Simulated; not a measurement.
The calculation used DFT PBE, scalar-relativistic, plane waves, PAW. All cells share a 420 eV cutoff and Γ-centred k meshes spaced about 0.3 Å⁻¹ or finer (0.25 for metals, 2π included). No spin polarisation.

Temperature and zero-point effects are left out.

Compare these two cells of HfPb5O2, each relaxed at this level.

A.

```xyz
8
Lattice="3.4741 0.0000 0.0000 0.0000 3.4741 0.0000 0.0000 0.0000 18.8812" Properties=species:S:1:pos:R:3 pbc="T T T"
Hf    0.0000    0.0000    0.0000
Pb    1.7370    1.7370    4.3236
Pb    1.7370    1.7370   14.5576
Pb    0.0000    0.0000   12.0909
Pb    1.7370    1.7370    9.4406
Pb    0.0000    0.0000    6.7903
O     1.7370    0.0000   17.9423
O     0.0000    1.7370    0.9389
```

B.

```xyz
8
Lattice="3.3646 0.0000 0.0000 -1.6823 2.9138 0.0000 0.0000 0.0000 22.7153" Properties=species:S:1:pos:R:3 pbc="T T T"
Hf    0.0000    0.0000    0.0000
Pb    0.0000    0.0000    5.2227
Pb    0.0000    0.0000   17.4926
Pb    1.6823    0.9713   14.5159
Pb    0.0000    1.9425    8.1994
Pb    0.0000    0.0000   11.3576
O     1.6823    0.9713   21.7969
O     0.0000    1.9425    0.9184
```

Question: Which is lower in energy, and by how much?

Answer: B is lower, by 74 meV/atom. A has space group P-4m2 (No. 115), 28.5 Å³/atom and no gap on its mesh; B has space group P-3m1 (No. 164), 27.8 Å³/atom and no gap. Counting Hf or Pb atoms around O (for each partner element, those within 1.25 times its shortest distance or 1.15 times the sum of covalent radii, where it is the nearest in units of that sum or under 1.3), A has O 2 and B has O 3. In A, Hf is surrounded by 4 O at 1.97 Å and 4 Hf at 3.47 Å; around Pb on a site of symmetry 2mm lie 8 Pb at 3.47–3.48 Å and 2 O at 3.80 Å; around O lie 2 Hf at 1.97 Å, 4 O at 3.09 Å, 4 O at 3.47 Å and 2 Pb at 3.80 Å; 2 more sites not described. In B, Hf has 6 O at 2.15 Å and 6 Hf at 3.36 Å; around Pb on a site of symmetry 3m lie 9 Pb at 3.36–3.55 Å; around O lie 3 Hf at 2.15 Å and 3 O at 2.67 Å; 2 more sites not described. Both come from trial cells of a structure search.

These runs have no spin–orbit coupling, which can matter for Hf and Pb. Cells relaxed within their symmetry can be saddle points.

Wall-clock times, where recorded: PBE cell relaxation (2 runs, 8 atoms), 2.9 to 6.6 min each on one thread; PBE phonon run, 11 min on 3 threads. They ran on AMD EPYC 7R43 (Zen 3). Launch command of the longest: `dft run input.yaml --threads 3 --pin off --max-ram 7680MiB --backend cpu --events-out ev --progress --plain --runs-dir out`. The times give a sense of scale, and aren't a controlled comparison. The hosts were shared with other jobs. The program was a development build.
